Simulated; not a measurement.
This guess for Ca2GeN2 is about to be relaxed.

```xyz
5
Lattice="-1.8224 2.3268 5.8562 1.8224 -2.3268 5.8562 1.8224 2.3268 -5.8562" Properties=species:S:1:pos:R:3 pbc="T T T"
Ca    0.0000    2.3268    3.9056
Ca    1.8224    0.0000    1.9507
Ge    0.0000    0.0000    0.0000
N     0.0000    0.0000    8.2399
N     0.0000    0.0000    3.4725
```

Level of theory: DFT PBE, scalar-relativistic, plane waves, PAW. Cutoff 420 eV, Gaussian smearing, Γ-centred meshes. Cell and atoms relax first on a coarse mesh, the cell is then made exact in the group found at 0.06 to 0.08 Å, and last on a converged mesh; the steps can't lower the symmetry of their start. No spin polarisation.

A guess keeps its type if space group and coordination stay and the shape of the cell changes little (axis ratios within about 15 %, angles within 6°); the volume may change.

Problem. Will the relaxed cell still be of the starting type?

Solution. It doesn't keep its type. The symmetry stays Immm (No. 71). The volume per atom grows by 3.8 %, from 19.9 to 20.6 Å³. The shortest distance goes from 2.37 Å (Ca–N) to 1.83 Å (Ge–N). Counting neighbours within 15 % of an atom's shortest distance, the start has Ca 6, Ge 4, N 4 and the end Ca 4, Ge 2, N 1. In detail, at the end Ca has 4 N at 2.43–2.46 Å and 2 Ge at 3.16 Å; around Ge lie 2 N at 1.83 Å and 4 Ca at 3.16 Å; around N lie 1 Ge at 1.83 Å and 4 Ca at 2.43–2.46 Å.

```
Ca Ge N
1.0
    -2.05147    2.45479    5.12020
     2.05147   -2.45479    5.12020
     2.05147    2.45479   -5.12020
Ca Ge N
2 1 2
Direct
  0.69485 0.19485 0.50000
  0.30515 0.80515 0.50000
  0.00000 0.00000 0.00000
  0.82119 0.82119 0.00000
  0.17881 0.17881 0.00000
```

Formation energies are uncorrected and refer to the elements' standard structures at the same level (N₂ as a molecule).

Problem. At what energy does it end?

Solution. −0.38 eV/atom.

The last run used a 10×10×10 mesh for its 5-atom cell and Gaussian smearing of 0.10 eV. Symmetry constrained the relaxation, so the result can be a saddle point. Another cell of the same search, in Fmm2, lies 250 meV/atom lower, so this cell isn't the stable form at this level.

Run times: 4 of the runs behind this (inputs of 5 atoms; 1 unconverged or failed) lasted 39 s to 3 min of wall time each, on one thread of Arm Neoverse V2. Launch command: `dft run input.yaml --threads 1 --pin off --max-ram 2560MiB --backend cpu --events-out ev --progress --plain --runs-dir out`. The hosts were shared, and the program was a development build.
